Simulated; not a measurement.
## Competing defect configurations in antifluorite Li2S, charge 0

Calculated with an electronic-structure code (density functional theory, PAW, plane waves); no spin–orbit coupling unless a column names it. Supercell Li64S33, charge 0, a = 11.314 Å, b = 11.314 Å, c = 11.314 Å, α = 90.00°, β = 90.00°, γ = 90.00°, the single k point (¼, ¼, ¼) without its symmetry partners. All starts hold the same atoms, so total energies compare directly. Each was relaxed with PBEsol in a fixed cell; other functionals are single points on PBEsol atoms.

Starts (places in fractions of the cell):
- start 1: an added S started as a split pair with a Li atom at (0.375, 0.625, 0.625)
- start 2: S started on a Li site and Li started in the widest void, 2.45 Å apart on the ideal sites at (0.375, 0.625, 0.625; 0.250, 0.500, 0.500)
- start 3: an added S started as a split pair with a S atom at (0.500, 0.500, 0.500)
- start 4: S started midway between two neighbours at (0.438, 0.562, 0.562)
- start 5: S started at a second open point at (0.500, 0.500, 0.688)
- start 6: S started in the widest void at (0.500, 0.750, 0.500)

Problem. Which start is likely to end lowest, and by about how much?

Solution. PBEsol: start 3, start 4 (one structure), by 0.09 eV over the next; HSE06: start 1, start 5, start 6 (one structure), by 0.05 eV over the next.

```
  start  PBEsol energy above the lowest (eV)  HSE06 energy above the lowest (eV)  moment (μB; PBEsol, HSE06)       nearest atoms at the end (Å)
start 1                                 0.09                                0.00                 0 (no spin)  S 2.06, Li 2.26, Li 2.27, Li 2.27
start 2                                 0.58                                0.68                 0 (no spin)  S 2.12, Li 2.27, Li 2.29, Li 2.42
start 3                                 0.07                                0.10                 0 (no spin)  S 2.10, Li 2.23, Li 2.24, Li 2.53
start 4                                 0.00                                0.05                 0 (no spin)  S 2.11, Li 2.23, Li 2.24, Li 2.53
start 5                                 0.09                                0.00                 0 (no spin)  S 2.06, Li 2.25, Li 2.27, Li 2.27
start 6                                 0.09                                0.00                 0 (no spin)  S 2.07, Li 2.25, Li 2.27, Li 2.27
```

The functionals disagree on the lowest. By HSE06 the Boltzmann weight of the second against the lowest is about 0.5 at 1000 K, before site counts and vibrations. In start 2, start 6 an atom moved over 1.2 Å, so the end is another structure than the start's name says.

Nearest atoms count from the first placed atom, else from the first vacant site. Each end is a point of small forces, not tested as a minimum, and a lower structure may exist that no start reached.

Cost: 13 timed runs behind this (inputs of 97 atoms) took 8 to 38 s of wall time each (median 27 s), on one NVIDIA GB300 or H100 GPU, with 4 to 8 threads of AMD EPYC 7R13 or Arm Neoverse V2. For example: PBEsol relaxation (4 runs), 12 to 27 s each on one NVIDIA H100 GPU, with 4 threads; HSE06 single point (6 runs), 30 to 38 s each on one NVIDIA H100 GPU, with 4 threads. Launch command of the longest: `dft run in.yaml --threads 4 --pin off --max-ram 42750MiB --runs-dir r --events-out ev --progress --plain --backend cuda --devices 0, --max-vram 37GiB`. Each time covers all that its run computed. The hosts were shared, so the times are rough. The program was a development build.
